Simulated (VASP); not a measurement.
# Settings for MgS: relaxation of the atoms

MgS, P1 (no. 1), 8 atoms in the cell. PBE, relaxation of the atoms; PAW potentials S, Mg (PBE set). VASP 6.6.1.

Wanted: energy within 1 meV/atom; two shortest distances of each atom within 0.01 Å.

POSCAR:
```
MgS
1.0
    5.2033000000      0.0000000000      0.0000000000
    0.0000000000      5.2033000000      0.0000000000
    0.0000000000      0.0000000000      5.2033000000
S Mg
4 4
Direct
    0.5085880000      0.5055300000      0.5011900000
   -0.0133650000      0.0066450000      0.5027340000
   -0.0031630000      0.5023280000      0.0016450000
    0.5079030000     -0.0050310000      0.0040700000
   -0.0058190000     -0.0075790000     -0.0096290000
    0.5119610000      0.4951190000     -0.0071040000
    0.4935760000     -0.0088340000      0.4968990000
    0.0003170000      0.5118210000      0.5101950000
```

The series start from Force threshold EDIFFG (eV/Å): -0.02; Electronic threshold EDIFF (eV): 1e-6; Relaxation method: conjugate gradient, POTIM 0.5; Mixing and least electronic steps: default. Each series keeps the choices made before it, and each single choice may use up half of a tolerance.

## Force threshold EDIFFG (eV/Å)

| Force threshold EDIFFG (eV/Å) | Energy less reference (meV/atom) | Two shortest distances of each atom, largest deviation (Å) | SCF iterations | Time (s) |
|---|---|---|---|---|
| -0.1 | 1.2 | 0.017 | 32 | 7.4 |
| -0.05 | 0.1 | 0.006 | 55 | 13 |
| -0.03 | 0.0 | 0.004 | 63 | 18 |
| -0.02 | 0.0 | 0.003 | 68 | 17 |
| -0.01 | 0.0 | 0.002 | 73 | 20 |
| -0.005 | 0.0 | 0.000 | 80 | 22 |
| -0.002 (reference) | 0.0 | 0.000 | 83 | 26 |

Chosen: -0.03, the loosest value from which every tighter one stays within half of the tolerance.

## Electronic threshold EDIFF (eV)

| Electronic threshold EDIFF (eV) | Energy less reference (meV/atom) | Two shortest distances of each atom, largest deviation (Å) | SCF iterations | Time (s) |
|---|---|---|---|---|
| 0.001 | 0.0 | 0.001 | 46 | 17 |
| 0.0001 | 0.0 | 0.001 | 39 | 12 |
| 1e-5 | 0.0 | 0.000 | 51 | 14 |
| 1e-6 | 0.0 | 0.000 | 63 | 18 |
| 1e-7 (reference) | 0.0 | 0.000 | 71 | 22 |

Chosen: 0.001.

The chosen value ran slower here than the next tighter one.

## Relaxation method

| Relaxation method | Energy less reference (meV/atom) | Two shortest distances of each atom, largest deviation (Å) | SCF iterations | Time (s) |
|---|---|---|---|---|
| conjugate gradient, POTIM 0.5 | 0.0 | 0.000 | 46 | 17 |
| conjugate gradient, POTIM 0.2 | 0.0 | 0.001 | 52 | 18 |
| conjugate gradient, POTIM 1.0 | 0.0 | 0.002 | 32 | 12 |
| quasi-Newton, POTIM 0.5 | 0.0 | 0.001 | 35 | 13 |
| quasi-Newton, POTIM 0.3, 10 steps kept | 0.0 | 0.001 | 32 | 10 |
| quasi-Newton, POTIM 0.5, at least 5 electronic steps | 0.1 | 0.002 | 39 | 11 |
| damped dynamics, POTIM 0.2, SMASS 0.4 | 0.0 | 0.001 | 42 | 13 |
| damped dynamics, POTIM 0.4, SMASS 0.8 | 0.1 | 0.001 | 30 | 10 |
| velocity quench, POTIM 0.1 | 0.0 | 0.003 | 32 | 13 |

Chosen: damped dynamics, POTIM 0.4, SMASS 0.8, which stays within half of the tolerance.

## Mixing and least electronic steps

| Mixing and least electronic steps | Energy less reference (meV/atom) | Two shortest distances of each atom, largest deviation (Å) | SCF iterations | Time (s) |
|---|---|---|---|---|
| default | 0.0 | 0.000 | 30 | 10 |
| MAXMIX 40 | 0.0 | 0.001 | 29 | 12 |
| NELMIN 4 | 0.0 | 0.001 | 41 | 13 |
| NELMIN 4, MAXMIX 40 | 0.0 | 0.001 | 41 | 14 |
| ALGO Fast | 0.0 | 0.001 | 32 | 12 |

Chosen: default; no other choice that stays within half of the tolerance saves 30 % of the time.

## All choices together

| Input | Energy less reference (meV/atom) | Two shortest distances of each atom, largest deviation (Å) | Time (s) |
|---|---|---|---|
| program defaults (naive) | 0.0 | 0.003 | 11 |
| chosen settings | 0.1 | 0.006 | 10 |
| reference settings throughout | 0.0 | 0.000 | 28 |

The tolerance is met.

## The input

INCAR:
```
ALGO = Normal
EDIFF = 0.001
EDIFFG = -0.03
ENCUT = 300
IBRION = 3
ISIF = 2
ISMEAR = 0
KPAR = 4
LASPH = T
LCHARG = F
LREAL = F
LWAVE = F
NELM = 100
NSW = 150
POTIM = 0.4
PREC = Normal
SIGMA = 0.05
SMASS = 0.8
```

KPOINTS:
```
k-points
0
Gamma
  3 3 3
```

Commands:
```
cat potpaw_PBE.64/S/POTCAR potpaw_PBE.64/Mg/POTCAR > POTCAR
mpirun -np 4 vasp_std > vasp.out
```

The naive input happens to agree within the tolerance here, in 11 s.

Limits: the start was distorted on purpose (atoms moved at random), so the space group given is the start's and not the crystal's.

The chosen input took VASP 6.6.1 10 s on 4 cores (Intel Xeon 6975P-C (Granite Rapids)), a shared host.

## An input that fails: ionic step far too long

It stopped.

Changes against the starting input:
```
- NELM = 100
- IBRION = 2
- NSW = 150
- POTIM = 0.5
+ NELM = 60
+ IBRION = 3
+ NSW = 30
+ POTIM = 5.0
+ SMASS = 0.4
```
